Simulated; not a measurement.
Method: DFT PBE, scalar-relativistic, plane waves, PAW. Several structures of Ge2F3 were relaxed, and the powder pattern of one of them was computed from 10° to 70° in 2θ (λ = 1.5406 Å; lines under 1 % are left out).

Cu Kα1 powder pattern (kinematic, no thermal factors).
2θ (°) (relative intensity): 16.74 (100), 21.56 (13), 23.73 (8), 29.18 (24), 32.11 (30), 33.86 (10), 36.42 (28), 40.31 (5), 40.45 (10), 41.76 (16), 43.93 (16), 47.35 (8), 47.45 (17), 48.56 (5), 51.38 (1), 51.72 (5), 51.80 (5), 53.63 (15), 57.73 (4), 59.41 (5), 59.56 (8), 60.51 (1), 62.19 (5), 62.25 (6), 62.93 (3), 64.99 (7), 67.15 (3), 67.60 (4), 68.27 (5), 69.76 (4)

Problem. Which structure gives it?
1. Space group R-3m (No. 166), trigonal, a = 3.196 Å, c = 28.376 Å. Ge is surrounded by 3 F at 2.27 Å and 3 F at 2.61 Å; F on a site of symmetry -3m is surrounded by 6 Ge at 2.61 Å (long against covalent radii, as for large ions); F on a site of symmetry 3m has 3 Ge at 2.27 Å.
2. Space group Fmmm (No. 69), orthorhombic, a = 5.571 Å, b = 7.493 Å, c = 10.582 Å. Around Ge lie 3 F at 2.09–2.13 Å; F on a site of symmetry mm2 has 2 Ge at 2.09 Å; F on a site of symmetry mmm has 2 Ge at 2.13 Å.
3. Space group Cmmm (No. 65), orthorhombic, a = 5.384 Å, b = 8.206 Å, c = 3.494 Å. Ge has 4 F at 2.34 Å, 2 Ge at 2.69 Å and 4 F at 3.01 Å; F on a site of symmetry m2m has 4 Ge at 2.34 Å, 1 F at 2.54 Å and 5 F at 2.84–3.12 Å; around F on a site of symmetry mmm lie 6 F at 2.84–2.98 Å, 8 Ge at 3.01 Å and 2 F at 3.49 Å (long against covalent radii, as for large ions).

Solution. 2. Its strongest line, at 2θ = 16.74°, has d = λ/(2 sin θ) = 5.291 Å and is the (0 0 2) reflection of the conventional Fmmm cell with a = 5.571 Å, b = 7.493 Å, c = 10.582 Å. The others have their strongest lines at 36.1° (1); 21.6° (3).

The cells needn't be stable.
